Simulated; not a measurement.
## Calculated electrostatic potentials at the Ti nuclei for Ti6Ge5 at a changed volume

Cell: a refined structure from the COD, relaxed with PBE at fixed cell and then changed (volume scaled by 0.94, ions relaxed).

Space group Ibam (No. 72); a = 7.7916, b = 16.5697, c = 5.1262 Å.

```csv
site,Wyckoff,site symmetry,x,y,z
Ti1,8j,..m,0.1127,0.1418,0.0000
Ti5,8j,..m,0.2427,0.4363,0.0000
Ti9,8g,.2.,0.5000,0.8086,0.2500
Ge13,8j,..m,0.2984,0.2883,0.0000
Ge17,8j,..m,0.4026,0.0672,0.0000
Ge21,4a,222,0.0000,0.0000,0.7500
```

One atom of each set is listed; the run and its k-mesh use a cell of 22 atoms with edges of 9.51, 9.51, 9.51 Å.

The numbers come from a DFT calculation (PBE, plane waves and PAW, scalar-relativistic, 420 eV cutoff, Γ-centred 8×8×8 k-points, Fermi–Dirac smearing 0.05 eV).

The potential at a nucleus is that of all electrons and the other nuclei. A higher potential binds the core electrons more strongly, so differences between sites of one element are the initial-state part of core-level shifts.

**Question.** Rank the Ti sites by the potential at the nucleus, lowest first, and give each against the lowest.
A. Ti1: 7 Ge at 2.57–2.90 Å, 7 Ti at 3.08–3.17 Å; also 3 Ti at 3.38–3.59 Å
B. Ti9: 6 Ge at 2.54–2.68 Å, 2 Ti at 2.56 Å
C. Ti5: 7 Ge at 2.45–2.80 Å; also 4 Ti at 3.08–3.11 Å

**Answer.** B (0.00 V), C (0.39 V), A (1.03 V).

At this changed cell the PBE pressure is 10 GPa.

Time and hardware: the run behind this (22 atoms in its input) took 5.4 min (wall time) on 4 threads of Arm Neoverse V2, with a peak memory of 4.6 GiB. Command: `dft run input.yaml --threads 4 --pin off --max-ram 8192MiB --backend cpu --events-out ev --progress --plain --runs-dir out`. The host was shared, so the time is rough. The program was a development build.
